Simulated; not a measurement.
The calculation used DFT PBE, scalar-relativistic, plane waves, PAW. Settings: cutoff 420 eV, Γ-centred meshes spaced at most about 0.3 Å⁻¹, and about 0.25 Å⁻¹ or finer for metals (2π included), Gaussian smearing. Spin is collinear in cells that carry moments; the others ran without spin or lost their moments.

All energies are static (0 K, no zero-point motion).

Two forms of CdCuO₅ were relaxed alike.

A. (parallel moments up to 0.2 μB)

```yaml
crystal:
  lattice:
    - [1.93531, -6.49850, 0.00000]
    - [1.93531, 6.49850, 0.00000]
    - [0.00000, 0.00000, 5.84741]
  atoms:
    - { symbol: Cd, position: [0.50000, 0.50000, 0.00000] }
    - { symbol: Cu, position: [0.00000, 0.00000, 0.50000] }
    - { symbol: O, position: [0.00000, 0.00000, 0.00000] }
    - { symbol: O, position: [0.44385, 0.21780, 0.50000] }
    - { symbol: O, position: [0.55615, 0.78220, 0.50000] }
    - { symbol: O, position: [0.78220, 0.55615, 0.50000] }
    - { symbol: O, position: [0.21780, 0.44385, 0.50000] }
```

B. (no moments)

```yaml
crystal:
  lattice:
    - [1.93816, -6.46901, 0.00000]
    - [1.93816, 6.46901, 0.00000]
    - [0.00000, 0.00000, 5.83905]
  atoms:
    - { symbol: Cd, position: [0.50000, 0.50000, 0.00000] }
    - { symbol: Cu, position: [0.00000, 0.00000, 0.50000] }
    - { symbol: O, position: [0.44130, 0.21927, 0.50000] }
    - { symbol: O, position: [0.55870, 0.78073, 0.50000] }
    - { symbol: O, position: [0.78073, 0.55870, 0.50000] }
    - { symbol: O, position: [0.21927, 0.44130, 0.50000] }
    - { symbol: O, position: [0.00000, 0.00000, 0.00000] }
```

Problem. Which magnetic state is lower, and by how much?

Solution. A is lower, by 47 meV/atom. The two are one arrangement of atoms in two magnetic states, so this is the energy between those states, with the strain that each brings. A has space group Cmmm (No. 65), 21.0 Å³/atom and no gap on its mesh; B has space group Cmmm (No. 65), 20.9 Å³/atom and no gap. Both come from invented guesses.

Weakly bound directions are ill-defined at this level, which has no dispersion term (Cmmm at 21.0 Å³/atom, Cmmm at 20.9 Å³/atom), and this can change margins and order among such cells. In such compounds of Cu a zero gap at this level may well be an artefact, since no Hubbard U is applied. In Cmmm at 20.9 Å³/atom an odd number of electrons in the primitive cell allows no gap without spin; a larger cell or a magnetic state could open one. Another magnetic order may lie lower. Cells relaxed within their symmetry can be saddle points.
